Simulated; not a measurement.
An input:

```yaml
crystal:
  lattice:
    - [4.0808029408, 0.0, 0.0]
    - [-2.0404014704, 3.5340790146, 0.0]
    - [0.0, 0.0, 6.6876205033]
  atoms:
    - { symbol: Sr, position: [0.3333333333, 0.6666666667, 0.25] }
    - { symbol: Sr, position: [0.6666666667, 0.3333333333, 0.75] }
hamiltonian:
  xc: pbesol
  pseudopotentials:
    kind: paw
    paw:
      Sr: "pseudopotentials/Sr.paw"
basis:
  ecutwfc: 420
  fft_grid_basis: typed
kpoints:
  mp_grid: { grid: [10, 10, 5], shift: [0, 0, 0] }
magnetization:
  spin_polarized: false
scf:
  occupations: { method: fermi_dirac, width: 0.1 }
  lower_state_search: "off"
output:
  stress: true
```

Terminal output

```
Warning: the record states the generating functional pbe (its physics header spells it `PBE`), which answers neither for hamiltonian.xc's functional nor for the pbesol family's — results may be inconsistent (PPs are generated against a specific XC)
Engine: dft, aarch64-unknown-linux-gnu
Pseudopotentials: kind: paw
Pseudopotential: Sr, paw, valence charge 10, recommended cutoff 420 eV (normal) 
Functional definition: PBEsol
  exchange = pbesol_x
  correlation = pbesol_c
Crystal: 2 atoms, lattice volume = 96.448 Å³
Basis set: ecut = 420 eV, 1859 PW (Γ)
Bands: 14, of which v1, the nominal top of the filled ones, is band 10 counted from 1 (9 counted from 0)
Symmetry: 24 space group operations
Space group: P63/mmc (ITA 194), of the structure as read, at distance tolerance 4.6e-5 Å
k-points: 42 of 500
Non-local potential: Sr, projectors of the file, l = 0: 3, l = 1: 2, l = 2: 2
PAW form: soft (Blöchl's): semilocal exchange-correlation on the pseudo side does not see the compensation charge
PAW frozen core: Sr, regenerated for the run's functional, and the local potential with it (the file was generated under x = pbe(κ = 0.804, μ = 0.2195149727645171), c = pbe(β = 0.06672455060314922))
PAW one-centre angular grid: Sr, 110 points (default); XC on 64 Gauss nodes
Initial density: superposition of atomic densities (neutral atoms: chi_scale 0, normalization atom), corrected by the library's trained network
Initial wavefunctions: pseudopotential atomic-orbital guess
Functional: x = pbesol(κ = 0.804, μ = 0.12345679012345678), c = pbesol(β = 0.046)
SCF iter   1: F=—  HF=-6984.433896 eV  |F-HF|=—  |Δ(HF+E_count)|=         —  Δρ=2.02e-3  dr2=6.33e-3  ethr=1.77e-3  ⟨swp⟩=8.2  Hψ=4277  notcnv=0
SCF iter   2: F=—  HF=-6984.434265 eV  |F-HF|=—  |Δ(HF+E_count)|=   3.68e-4  Δρ=1.20e-3  dr2=3.02e-3  ethr=3.16e-5  ⟨swp⟩=2.3  Hψ=1215  notcnv=0
SCF iter   3: F=—  HF=-6984.433638 eV  |F-HF|=—  |Δ(HF+E_count)|=   6.27e-4  Δρ=2.31e-4  dr2=7.02e-5  ethr=1.51e-5  ⟨swp⟩=2.0  Hψ=664  notcnv=0
SCF iter   4: F=—  HF=-6984.433624 eV  |F-HF|=—  |Δ(HF+E_count)|=   1.43e-5  Δρ=5.64e-5  dr2=2.22e-6  ethr=3.51e-7  ⟨swp⟩=2.2  Hψ=784  notcnv=0
SCF iter   5: F=—  HF=-6984.433625 eV  |F-HF|=—  |Δ(HF+E_count)|=   1.04e-6  Δρ=1.22e-5  dr2=1.76e-7  ethr=1.11e-8  ⟨swp⟩=2.5  Hψ=1074  notcnv=0
SCF iter   6: F=-6984.433625 eV  HF=-6984.433625 eV  |F-HF|=9.50e-10  |Δ(HF+E_count)|=   5.15e-8  Δρ=2.65e-6  dr2=8.63e-9  ethr=5.00e-10  ⟨swp⟩=4.8  Hψ=2141  notcnv=0
SCF 1 converged in 6 iterations: F = -6984.433625 eV  dr2 = 8.63e-9
SCF converged after 6 iterations
Free energy (F): -6984.433625 eV
Harris-Foulkes:  -6984.433625 eV  (|F-HF|=9.50e-10)
Internal energy: -6984.345325 eV  (E = F + TS)
E sigma→0 (E₀):  -6984.389475 eV
Entropy (-TS):   -0.088300 eV (-44.150 meV/atom)
Fermi energy:    5.917161 eV
--- Per-component energies (eV) ---
  E_band       = -250.281694
  E_kinetic    = 485.161145
  E_local      = -1471.412010  (includes V_loc(G=0)·N_el)
  E_nonlocal   = 408.735406
  E_hartree    = 364.587976
  E_xc         = -339.926963
  E_vxc        = -318.529471  (∫ρ·V_xc dr)
  E_paw        = -5289.180404  (= ΣΔE_a)
  E_vpaw       = -83.414289  (= ΣTr[D̂ρ^β])
  E_aug_tail   = -0.000003  (compensation charges beyond the density's cutoff)
  E_ewald      = -1142.579167
  E_core_change = 0.268695  (= ΣΔE_core)
  E_smearing   = -0.088300  (= −TS)
  E_closure    = -0.000000  (closes the sum)
  Σ components = -6984.433625   (vs F -6984.433625, Δ=0.00e0)
--- Stress (GPa, compression-positive) ---
        1.112413       0.000000       0.000000
        0.000000       1.112413       0.000000
        0.000000       0.000000       1.184076
  P = ⅓ Tr σ = 1.1363 GPa (11.363 kbar)
```

Cost: the PBEsol equation of state behind this (2 atoms in its input) took 1.1 s on 2 threads of Arm Neoverse V2. The host was shared with other jobs. The program was a development build.
